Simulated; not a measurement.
Two free-standing sheets computed with an electronic-structure code: ZnBr2 (2H monolayer, relaxed with r2SCAN, a = 3.652 Å); ZrS2 (1T monolayer, relaxed with r2SCAN, a = 3.693 Å). Levels count from the vacuum; they are Kohn-Sham or hybrid levels of free sheets, without interface dipoles, strain from stacking or quasiparticle shifts. Computed values alone, no measurements; non-magnetic cells, some hypothetical.

```tsv
level	ZnBr2 valence top (eV)	ZnBr2 conduction bottom (eV)	ZrS2 valence top (eV)	ZrS2 conduction bottom (eV)
PBE	-6.73	-4.05	-6.49	-5.23
r2SCAN	-7.11	-3.84	-6.82	-5.23
HSE06	-7.52	-3.67	-7.13	-5.06
PBE0	-7.89	-3.35	-7.48	-4.72
```

Q: Work out the band offsets of the pair with HSE06.

A: Valence offset: -7.13 − (-7.52) = 0.39 eV, with ZrS2 on top. Conduction offset: |-3.67 − (-5.06)| = 1.39 eV, with ZrS2 lower.

Q: Which type of alignment is that, and where do carriers collect?

A: Type I: both edges of ZrS2 lie inside the gap of ZnBr2, so electrons and holes collect in ZrS2. All levels in the table give this type.

Q: What is the lattice mismatch?

A: (3.693 − 3.652)/3.652 = +1.1 %, small enough for a commensurate stack with little strain.

Q: Do the edges of ZnBr2 straddle the water redox levels at pH 0, −4.44 and −5.67 eV?

A: The conduction bottom, -3.67 eV, lies 0.77 eV above H⁺/H₂, and the valence top, -7.52 eV, 1.85 eV below O₂/H₂O: yes, before overpotentials and solvation.

Spin-orbit coupling is left out.

The meshes of the hybrids are coarse, so their gaps aren't converged to the digits shown.

Run times: 12 timed runs behind this (inputs of 3 atoms) took 4.4 s to 2.4 min of wall time each (median 23 s), on 2 to 4 threads of AMD EPYC 7R13 (Zen 3) or Arm Neoverse N1, plus one NVIDIA H100 GPU for 4 of the runs. The hosts were shared with other jobs. The program was a development build.
